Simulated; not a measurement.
**Equation of state of copper, hcp**

Level of theory: DFT, r2SCAN, plane waves (500 eV) with PAW, scalar-relativistic. The PAW files were generated under PBE, with cores re-solved for the functional.

The cell is scaled uniformly from the relaxed one, with fractional coordinates and shape fixed. Energies are extrapolated to zero smearing, pressures are those at the given smearing. Magnetic state: spin not included.

```tsv
V (Å³/atom)	E − E₀ (meV/atom)	P (GPa)
10.085	106.4	28.36
10.544	43.0	16.51
11.002	9.7	7.21
11.460	0.0	-0.08
11.919	8.8	-5.80
12.377	32.2	-10.27
12.836	66.8	-13.75
```

Q: Fit a third-order Birch-Murnaghan equation.

A: V₀ = 11.45 Å³/atom, B₀ = 161 GPa, B₀′ = 5.1.

Time and hardware: 7 timed runs behind this (r2SCAN equation of state) needed 10 to 18 s of wall time each (median 14 s), on one thread of Intel Xeon Platinum 8259CL (Skylake/Cascade Lake). Shared hosts; development build.
